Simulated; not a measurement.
# A trial form of LiHf₄O₃

These are results of DFT PBE, scalar-relativistic, plane waves, PAW, not measurements. Cutoff 420 eV, Gaussian smearing, Γ-centred meshes. Cell and atoms relax first on a coarse mesh, the cell is then made exact in the group found at 0.06 to 0.08 Å, and last on a converged mesh; the steps can't lower the symmetry of their start. No spin polarisation.

This trial cell of LiHf₄O₃ was written down by chemical analogy (I4/mmm, No. 139). Its size is a guess.

```yaml
crystal:
  lattice:
    - [-1.57500, 1.57500, 11.15000]
    - [1.57500, -1.57500, 11.15000]
    - [1.57500, 1.57500, -11.15000]
  atoms:
    - { symbol: Li, position: [0.00000, 0.00000, 0.00000] }
    - { symbol: Hf, position: [0.40000, 0.40000, 0.00000] }
    - { symbol: Hf, position: [0.60000, 0.60000, 0.00000] }
    - { symbol: Hf, position: [0.20000, 0.20000, 0.00000] }
    - { symbol: Hf, position: [0.80000, 0.80000, 0.00000] }
    - { symbol: O, position: [0.90000, 0.90000, 0.00000] }
    - { symbol: O, position: [0.50000, 0.50000, 0.00000] }
    - { symbol: O, position: [0.10000, 0.10000, 0.00000] }
```

Energies over the elements count from the elements' standard structures at the same level (O₂ as a molecule), with no fitted energy shifts.

**Question.** What does it relax into?

**Answer.** The symmetry stays I4/mmm (No. 139). The volume per atom shrinks by 1.0 %, from 13.8 to 13.7 Å³. The shortest distance goes from 2.23 Å (Hf–O and Li–O) to 1.92 Å (Li–O). Conventional cell: a = 3.135 Å, c = 22.289 Å. Li has 2 O at 1.92 Å, 4 O at 2.22 Å and 8 Hf at 3.08 Å; Hf on its first site is surrounded by 5 O at 2.14–2.23 Å, 4 Li at 3.08 Å and 8 Hf at 3.14–3.18 Å; Hf on its second site has 1 O at 2.51 Å and 12 Hf at 3.14–3.19 Å; around O on a site of symmetry 4mm lie 1 Li at 1.92 Å, 4 Hf at 2.23 Å and 1 Hf at 2.51 Å; around O on a site of symmetry 4/mmm lie 2 Hf at 2.14 Å and 4 Li at 2.22 Å.

```cif
data_structure
_symmetry_space_group_name_H-M 'I4/mmm'
_symmetry_Int_Tables_number 139
_cell_length_a 3.1352
_cell_length_b 3.1352
_cell_length_c 22.2892
_cell_angle_alpha 90.000
_cell_angle_beta 90.000
_cell_angle_gamma 90.000
_cell_volume 219.09
loop_
_atom_site_label
_atom_site_type_symbol
_atom_site_symmetry_multiplicity
_atom_site_Wyckoff_symbol
_atom_site_fract_x
_atom_site_fract_y
_atom_site_fract_z
_atom_site_occupancy
Li1 Li 2 a 0.00000 0.00000 0.00000 1
Hf1 Hf 4 e 0.00000 0.00000 0.40392 1
Hf2 Hf 4 e 0.00000 0.00000 0.19867 1
O1 O 4 e 0.50000 0.50000 0.41383 1
O2 O 2 b 0.50000 0.50000 0.00000 1
```

**Question.** How does it come out in energy, and is it a metal?

**Answer.**

* Energy over the elements: −1.89 eV/atom
* Gap on the 14×14×14 mesh of the 8-atom cell: 0 eV (a metal)

It lies below the elements, which doesn't yet make it stable against other compounds or structures.

The last run used Gaussian smearing of 0.10 eV. These runs have no spin–orbit coupling, which can matter for Hf. An odd number of electrons in the primitive cell allows no gap without spin; a larger cell or a magnetic state could open one. Symmetry constrained the relaxation, so the result can be a saddle point.

Run times: of two of the runs behind this (PBE cell relaxation; inputs of 8 atoms), the shorter took 1.9 min of wall time and the longer 14 min, on one thread of Intel Xeon Platinum 8488C (Sapphire Rapids). Launch command: `dft run input.yaml --threads 1 --pin off --max-ram 2560MiB --backend cpu --events-out ev --progress --plain --runs-dir out`. The hosts were shared, so the times are rough. The program was a development build.
